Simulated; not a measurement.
An input:

```yaml
crystal:
  lattice:
    - [3.1747185082, 0.0, 0.0]
    - [0.0, 3.1747185082, 0.0]
    - [0.0, 0.0, 3.1747185082]
  atoms:
    - { symbol: Lu, position: [0.0, 0.0, 0.0] }
hamiltonian:
  xc: r2scan
  pseudopotentials:
    kind: paw
    paw:
      Lu: "pseudopotentials/Lu.paw"
basis:
  ecutwfc: 500
  fft_grid_basis: typed
kpoints:
  mp_grid: { grid: [16, 16, 16], shift: [0, 0, 0] }
magnetization:
  spin_polarized: false
scf:
  occupations: { method: fermi_dirac, width: 0.1 }
output:
  write_density: true
  write_potential: true
  elf: true
  volumetric_format: npy
```

Terminal output

```
Engine: dft, x86_64-unknown-linux-gnu
Pseudopotentials: kind: paw
Pseudopotential: Lu, paw, valence charge 25, recommended cutoff 500 eV (meta_gga) 
Functional definition: r2SCAN
  parameter k0 = 0.174
  parameter k1 = 0.065
  parameter a1 = 4.9479
  exchange = r2scan_x(k0 = k0, k1 = k1, a1 = a1)
  correlation = r2scan_c
Crystal: 1 atoms, lattice volume = 31.997 Å³
Basis set: ecut = 500 eV, 799 PW (Γ), exchange–correlation on 96×96×96 points (64 copies of the dense FFT grid, shifted against one another)
Bands: 17, of which v1, the nominal top of the filled ones, is band 13 counted from 1 (12 counted from 0)
Symmetry: 48 space group operations
Space group: Pm-3m (ITA 221), of the structure as read, at distance tolerance 3.2e-5 Å
k-points: 165 of 4096
Non-local potential: Lu, projectors of the file, l = 0: 3, l = 1: 2, l = 2: 2, l = 3: 3
PAW form: soft (Blöchl's): semilocal exchange-correlation on the pseudo side does not see the compensation charge
PAW frozen core: Lu, regenerated for the run's functional (the file was generated under x = pbe(κ = 0.804, μ = 0.2195149727645171), c = pbe(β = 0.06672455060314922))
PAW one-centre angular grid: Lu, 974 points (default); XC on 160 Gauss nodes
Initial density: superposition of atomic densities (neutral atoms: chi_scale 0, normalization atom), corrected by the library's trained network
Initial wavefunctions: pseudopotential atomic-orbital guess
Functional: x = r2scan, c = r2scan; τ floored in thin density (d = 2e-4 eV/Å³)
SCF iter   1: F=—  HF=-14742.806175 eV  |F-HF|=—  |Δ(HF+E_count)|=         —  Δρ=8.84e-3  dr2=1.92e-2  dr2_τ=8.25e-3  ethr=1.77e-3  ⟨swp⟩=5.4  Hψ=15361  notcnv=0
SCF iter   2: F=—  HF=-14742.792858 eV  |F-HF|=—  |Δ(HF+E_count)|=   1.33e-2  Δρ=5.35e-3  dr2=3.00e-3  dr2_τ=2.16e-3  ethr=7.67e-5  ⟨swp⟩=3.1  Hψ=9626  notcnv=0
SCF iter   3: F=—  HF=-14742.787975 eV  |F-HF|=—  |Δ(HF+E_count)|=   4.88e-3  Δρ=2.48e-3  dr2=6.54e-4  dr2_τ=6.57e-5  ethr=1.20e-5  ⟨swp⟩=2.0  Hψ=6057  notcnv=0
SCF iter   4: F=—  HF=-14742.788438 eV  |F-HF|=—  |Δ(HF+E_count)|=   4.63e-4  Δρ=3.64e-4  dr2=4.80e-5  dr2_τ=8.17e-6  ethr=2.62e-6  ⟨swp⟩=2.0  Hψ=4966  notcnv=0
SCF iter   5: F=—  HF=-14742.788423 eV  |F-HF|=—  |Δ(HF+E_count)|=   1.57e-5  Δρ=8.90e-5  dr2=1.91e-6  dr2_τ=1.19e-7  ethr=1.92e-7  ⟨swp⟩=2.0  Hψ=4966  notcnv=0
SCF iter   6: F=—  HF=-14742.788420 eV  |F-HF|=—  |Δ(HF+E_count)|=   2.29e-6  Δρ=1.89e-5  dr2=8.60e-8  dr2_τ=7.92e-9  ethr=4.00e-10  ⟨swp⟩=4.2  Hψ=14777  notcnv=0
SCF iter   7: F=—  HF=-14742.788420 eV  |F-HF|=—  |Δ(HF+E_count)|=   2.80e-7  Δρ=6.00e-6  dr2=1.00e-8  dr2_τ=3.83e-10  ethr=3.44e-10  ⟨swp⟩=3.9  Hψ=8126  notcnv=0
SCF iter   8: F=-14742.788420 eV  HF=-14742.788420 eV  |F-HF|=2.98e-9  |Δ(HF+E_count)|=   3.16e-8  Δρ=1.14e-6  dr2=3.31e-10  dr2_τ=1.77e-11  ethr=4.01e-11  ⟨swp⟩=4.7  Hψ=10762  notcnv=0
SCF 1 converged in 8 iterations: F = -14742.788420 eV  dr2 = 3.31e-10
SCF converged after 8 iterations
Free energy (F): -14742.788420 eV
Harris-Foulkes:  -14742.788420 eV  (|F-HF|=2.98e-9)
Internal energy: -14742.727939 eV  (E = F + TS)
E sigma→0 (E₀):  -14742.758180 eV
Entropy (-TS):   -0.060481 eV (-60.481 meV/atom)
Fermi energy:    12.339310 eV
--- Per-component energies (eV) ---
  E_band       = -61.845213
  E_kinetic    = 417.416499
  E_local      = -7088.991399  (includes V_loc(G=0)·N_el)
  E_nonlocal   = 571.495260
  E_hartree    = 2975.569575
  E_xc         = -212.949858
  E_vxc        = -290.213682  (∫ρ·V_xc dr)
  E_paw        = -7384.321498  (= ΣΔE_a)
  E_vpaw       = 361.303879  (= ΣTr[D̂ρ^β])
  E_aug_tail   = 0.000013  (compensation charges beyond the density's cutoff)
  E_vtau       = 16.005376  (kinetic-family band-sum trace: ∫τ·v_τ [+ j·A + Jᵃ·Aᵃ] dr)
  E_ewald      = -4021.624055
  E_core_change = 0.677523  (= ΣΔE_core)
  E_smearing   = -0.060481  (= −TS)
  E_closure    = 0.000000  (closes the sum)
  Σ components = -14742.788420   (vs F -14742.788420, Δ=0.00e0)
--- Band table (eV; the first three rows and the last of 165) ---
  k-point 0: bands = ["-46.0923", "-15.8637", "-15.8637", "-15.8637", "6.2644", "6.7762", "6.7762", "6.7762", "6.8059", "6.8059", "6.8059", "6.8381", "11.9631", "11.9631", "18.7666", "18.7666", "18.7666"]
  k-point 1: bands = ["-46.0911", "-15.8870", "-15.8618", "-15.8618", "6.3508", "6.7746", "6.7774", "6.7774", "6.8018", "6.8070", "6.8070", "6.8376", "11.9917", "12.0252", "18.5745", "18.5745", "18.7779"]
  k-point 2: bands = ["-46.0877", "-15.9526", "-15.8562", "-15.8562", "6.6028", "6.7702", "6.7805", "6.7805", "6.7908", "6.8106", "6.8106", "6.8360", "12.0745", "12.1936", "18.1026", "18.1026", "18.8104"]
  k-point 164: bands = ["-46.0005", "-16.2934", "-16.2934", "-16.2934", "6.7598", "6.7687", "6.7687", "6.7687", "6.8382", "6.8382", "6.8382", "11.8458", "11.8458", "11.8458", "18.6464", "20.5252", "20.5252"]
```

Launched by

```sh
dft run input.yaml --threads 1 --pin off --max-ram 3584MiB --backend cpu --events-out ev --progress --plain --runs-dir out
```

On 1 thread of Intel(R) Xeon(R) Platinum 8259CL CPU @ 2.50GHz (Skylake/Cascade Lake) (shared host) this took about 23 s of wall time and 22 s of CPU time.
